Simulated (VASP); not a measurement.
Here is a VASP 6.6.1 calculation.

Contents of INCAR:

```
PREC     = Normal         # precision mode
ENCUT    = 520            # plane-wave cutoff, eV
EDIFF    = 1E-5           # SCF threshold, eV
ISMEAR   = 0              # smearing method
SIGMA    = 0.15           # smearing width, eV
LREAL    = Auto         
LASPH    = T              # aspherical terms in the spheres
NELM     = 80             # most SCF steps
ALGO     = Fast           # electronic algorithm
ISIF     = 3              # what is computed and relaxed
LWAVE    = F              # write WAVECAR
LCHARG   = F              # write CHGCAR
GGA      = PE             # functional
IBRION   = 2              # ionic algorithm
NSW      = 110            # ionic steps
EDIFFG   = -0.03          # ionic threshold
ISYM     = 0            
KPAR     = 4
```

The input KPOINTS:

```
Automatic mesh
0
Gamma
  6 6 6
```

The input POSCAR:

```
TaAlO3
1.0
    2.4570302900      1.4074798100      4.9550957500
   -2.3602864200      1.3804119800      4.9155717100
    0.0249305000     -2.8619057800      4.9561549800
Ta Al O
2 2 6
Direct
    0.6249004700      0.6780577100      0.6483229300
    0.3507427200      0.3065051400      0.3905486100
    0.8792698900      0.8059694600      0.8677033600
    0.1158329300      0.1983013400      0.1253606100
    0.9385826000      0.1939929600      0.5735530700
    0.5774904600      0.9061295500      0.2255092500
    0.1930908800      0.5775916500      0.9631807700
    0.0593835500      0.7694551100      0.4443316700
    0.4374661600      0.0816355900      0.7637319500
    0.7735851200      0.4454926400      0.0677835700
```

Potentials or basis: VASP PAW PBE potentials, release 64 (Ta_pv, Al, O).

The run is started by

```console
$ cat potpaw_PBE.64/Ta_pv/POTCAR potpaw_PBE.64/Al/POTCAR potpaw_PBE.64/O/POTCAR > POTCAR
$ mpirun -np 4 vasp_std > vasp.out
```

(1) What does it give for the relaxed cell?

(2) Predict the space group after relaxing (to 0.05 Å).

(3) What does it give for the relaxed volume?

Results:

(1) a = 5.556 Å, b = 5.754 Å, c = 5.855 Å, α = 50.82°, β = 51.44°, γ = 50.17°.

(2) P-1 (No. 2).

(3) 10.36 Å³/atom.

The PBE cell relaxation behind this (10 atoms in its input) took 13 min on 4 MPI ranks of Intel Xeon Platinum 8488C (Sapphire Rapids). The host was shared with other jobs.
